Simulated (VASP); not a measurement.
# CaO: work function with PBE+D3(BJ)

The system is CaO, a slab with vacuum.

```
Ca O
1.0
     3.38741    0.00000    0.00000
     0.00000    3.38741    0.00000
     0.00000    0.00000   25.97630
Ca O
6 6
Cartesian
  3.3874 0.0000 7.0055
  1.6937 1.6937 9.3844
  0.0000 3.3874 11.7873
  1.6937 1.6937 14.1890
  0.0000 0.0000 16.5919
  1.6937 1.6937 18.9708
  1.6937 1.6937 7.0216
  0.0000 3.3874 9.3736
  1.6937 1.6937 11.7921
  0.0000 0.0000 14.1842
  1.6937 1.6937 16.6027
  0.0000 0.0000 18.9547
```

The cell was built by a generator and needn't be a form met in nature.

```
Program                : VASP 6.6.1
Task                   : work function
Functional             : PBE
Dispersion             : D3(BJ)
Potentials or basis    : VASP PAW PBE potentials, release 64 (Ca_sv, O)
Cutoff                 : 520 eV
k mesh                 : 8 × 8 × 1
Occupations            : gaussian, width 0.03 eV
Spin                   : no spin polarisation
Dipole correction      : yes
Further INCAR settings : ALGO = Normal; EDIFF = 1e-07
```

| Item | Value |
| --- | --- |
| Largest force | 0.009 eV/Å |
| Band gap on the k mesh | 2.95 eV, direct |
| Dispersion energy per atom | -0.230 eV |
| Ionisation potential of the upper face | 4.05 eV |

Forces in eV/Å, atoms in the order of the input:
```
Ca   0.000  0.000  0.002
Ca   0.000  0.000  0.004
Ca   0.000  0.000  0.000
Ca   0.000  0.000  0.000
Ca   0.000  0.000 -0.004
Ca   0.000  0.000 -0.002
O    0.000  0.000  0.003
O    0.000  0.000  0.003
O    0.000  0.000 -0.009
O    0.000  0.000  0.009
O    0.000  0.000 -0.003
O    0.000  0.000 -0.003
```

Levels at points of the mesh, in eV from the valence-band top:
```
           k point  band 44  band 45  band 46  band 47  band 48  band 49  band 50  band 51  band 52  band 53
(0.00, 0.00, 0.00)    -0.28    -0.01    -0.01     0.00     0.00     2.95     3.03     3.58     3.88     4.30
(0.50, 0.00, 0.00)    -1.14    -1.00    -1.00    -0.81    -0.81     5.38     5.38     5.97     5.97     6.51
(0.50, 0.50, 0.00)    -0.62    -0.51    -0.51    -0.32    -0.32     3.73     3.73     4.41     4.41     5.31
```

It took 110 s on 4 MPI ranks on Intel(R) Xeon(R) 6975P-C (Granite Rapids), with other jobs on the host, peak memory 0.49 GiB a rank.
